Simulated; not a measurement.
## MoP: convergence with xc grid

MoP:

```xyz
2
Lattice="1.5933 -2.3627 0.0000 1.5933 2.3627 0.0000 0.0000 0.0000 4.5504" Properties=species:S:1:pos:R:3 pbc="T T T"
Mo    1.5933    0.0000    2.2752
P     0.0000    0.0000    0.0000
```

The cell was built by a generator and needn't be a form met in nature.

```yaml
Program: an electronic-structure code
Task: convergence study
Functional: PBE
Potentials_or_basis: built-in PAW
Cutoff: "420 eV (not typed: the program's choice for these potentials)"
k_mesh: 8 × 8 × 5
Occupations: fermi-dirac, width 0.05 eV
Spin: spin-orbit coupling, no magnetisation
```

These are the settings of the first run; the series varies xc grid, with any setting tied to it.

Hardware: 2 threads of Intel(R) Xeon(R) Platinum 8259CL CPU @ 2.50GHz (Skylake/Cascade Lake), on a shared host.

```csv
xc grid,"energy less the tightest run, at zero smearing (meV/atom)",SCF cycles,CPU time (s),peak memory (GiB)
1,0.00,8,10,0.48
2,0.00,8,10,0.49
3,0.00,8,11,0.5
4,0.00,8,12,0.52
5,0.00,8,12,0.55
```

Against the tightest run, the energy stays within 1 meV/atom from 1 on. The tightest run that finished is the yardstick and may itself not be fully converged.
